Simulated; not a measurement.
Method: DFT PBE, scalar-relativistic, plane waves, PAW. Cutoff 420 eV, Γ-centred meshes of about 0.25 Å⁻¹ or finer for metals and 0.3 Å⁻¹ for insulators (2π included), Gaussian smearing. No spin polarisation.

Relaxed structures of Hf₇S, with energies over the first row. Coordination counts Hf atoms around S (those within 1.25 times the shortest such distance or 1.15 times the sum of covalent radii, 1.27 where that leaves under three).

```json
{"#": "1", "form": "P-3m1", "sites": "Hf 1b, 2d, 2d, 2d; S 1a", "V (Å³/atom)": "21.6", "coordination": "S 6", "ΔE (meV/atom)": "0"}
{"#": "2", "form": "Pm-3", "sites": "Hf 6g, 1a; S 1b", "V (Å³/atom)": "21.3", "coordination": "S 12", "ΔE (meV/atom)": "263"}
```

A further structure, relaxed alike:

```cif
data_structure
_symmetry_space_group_name_H-M 'P-6m2'
_symmetry_Int_Tables_number 187
_cell_length_a 3.2666
_cell_length_b 3.2666
_cell_length_c 18.6065
_cell_angle_alpha 90.000
_cell_angle_beta 90.000
_cell_angle_gamma 120.000
_cell_volume 171.95
loop_
_atom_site_label
_atom_site_type_symbol
_atom_site_symmetry_multiplicity
_atom_site_Wyckoff_symbol
_atom_site_fract_x
_atom_site_fract_y
_atom_site_fract_z
_atom_site_occupancy
Hf1 Hf 2 h 0.33333 0.66667 0.09739 1
Hf2 Hf 2 i 0.66667 0.33333 0.77007 1
Hf3 Hf 2 h 0.33333 0.66667 0.36595 1
Hf4 Hf 1 f 0.66667 0.33333 0.50000 1
S1 S 1 a 0.00000 0.00000 0.00000 1
```

**Question.** Place it among the others.

**Answer.** It is the lowest, 70 meV/atom below row 1, with space group P-6m2 (No. 187) and 21.5 Å³/atom. Counting Hf atoms around S, this cell and row 1 both have S 6. Hf on a site of symmetry 3m has 3 S at 2.62 Å, 9 Hf at 3.10–3.27 Å and 1 Hf at 3.62 Å; around Hf on a second site of symmetry 3m lie 12 Hf at 3.10–3.27 Å; Hf on a third site of symmetry 3m is surrounded by 12 Hf at 3.13–3.27 Å; around S lie 6 Hf at 2.62 Å and 6 S at 3.27 Å; 1 more site not described.

These runs have no spin–orbit coupling, which can matter for Hf. With atoms moved at random, the further cell came back. Row 1 and row 2 had no clear such test and can be saddle points. Some structure types and database cells were kept out of the candidates from the start, so a known form may be missing.

Wall-clock times, where recorded: PBE cell relaxation (3 runs, 8 atoms), 78 s to 3.4 min each on one thread; PBE phonon run, 12 min on 3 threads. They ran on Intel Xeon 6975P-C (Granite Rapids). Launch command of the longest: `dft run input.yaml --threads 3 --pin off --max-ram 7680MiB --backend cpu --events-out ev --progress --plain --runs-dir out`. The times give a sense of scale, and aren't a controlled comparison. The hosts were shared with other jobs. The program was a development build.
